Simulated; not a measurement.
Structure: a free-standing honeycomb monolayer of InP, at its r2SCAN minimum. The sheet's in-plane cell has a = 4.196 Å, b = 4.196 Å (γ = 120.0°), and its outermost atoms lie 0.41 Å apart along the normal. Around In lie 3 P at 2.46 Å; around P lie 3 In at 2.46 Å.

```
In P
1.0
     4.19552    0.00000    0.00000
    -2.09776    3.63342    0.00000
     0.00000    0.00000   24.60000
In P
1 1
Direct
  0.33333 0.66667 0.32492
  0.66667 0.33333 0.34175
```
The sheet repeats along a and b alone.

4 runs of a PAW code on this cell differ in the functional (and in the settings that go with it). Levels are in eV from each run's valence top; v1 is the last filled band, c1 the first empty one.

Run A, mean stress 0.0 N/m (compression positive):
```tsv
point	v5	v3	v1	c1	c2	c3
Γ	-14.43	-1.97	-0.27	1.46	4.10	5.29
M	-14.40	-5.39	-0.34	2.37	3.07	6.71
K	-14.42	-5.37	0.00	2.52	5.81	5.88
```

Run B, mean stress +1.0 N/m (compression positive):
```tsv
point	v5	v3	v1	c1	c2	c3
Γ	-20.65	-2.62	-0.20	7.02	7.49	8.21
M	-20.60	-6.79	-0.41	7.97	8.88	9.94
K	-20.61	-6.67	0.00	8.15	10.60	10.87
```

Run C, mean stress -1.0 N/m (compression positive):
```tsv
point	v5	v3	v1	c1	c2	c3
Γ	-13.93	-1.98	-0.32	0.81	3.73	4.79
M	-13.91	-5.42	-0.36	1.95	2.57	6.27
K	-13.93	-5.42	0.00	2.12	5.18	5.42
```

Run D, mean stress +0.7 N/m (compression positive):
```tsv
point	v5	v3	v1	c1	c2	c3
Γ	-13.94	-1.92	-0.28	1.02	3.68	4.91
M	-13.92	-5.29	-0.34	2.08	2.73	6.23
K	-13.94	-5.28	0.00	2.25	5.31	5.52
```

Q: Match the runs to LDA, PBE, r2SCAN, Hartree-Fock.

A: A is r2SCAN, B is Hartree-Fock, C is LDA, D is PBE. In order of the gap: LDA 0.81, PBE 1.02, r2SCAN 1.46, Hartree-Fock 7.02 eV. The stress vanishes for r2SCAN, which relaxed the cell.

The cell comes from a prototype generator: it can be a known phase or a hypothetical one. Spin polarisation is off.

No spin-orbit coupling is included; it can move band edges with weight on the heavy atoms by tenths of an eV.

The stress of a hybrid is loosely converged in these runs.

The meshes of the hybrids are coarse, so their gaps aren't converged to the digits shown.

Run times: 6 timed runs behind this (inputs of 2 atoms) needed 6 to 30 s of wall time each (median 8.4 s), on 2 threads of AMD EPYC 7R13 (Zen 3), plus one NVIDIA H100 GPU for 3 of the runs. Among them: LDA single point, 6 s on 2 threads; r2SCAN relaxation, 6.9 s on one NVIDIA H100 GPU, with 2 threads; PBE relaxation, 7.9 s on one NVIDIA H100 GPU, with 2 threads; PBE band structure, 8.9 s on 2 threads; r2SCAN single point, 16 s on 2 threads. This isn't a like-for-like benchmark. The hosts were shared, so the times are rough. The program was a development build.
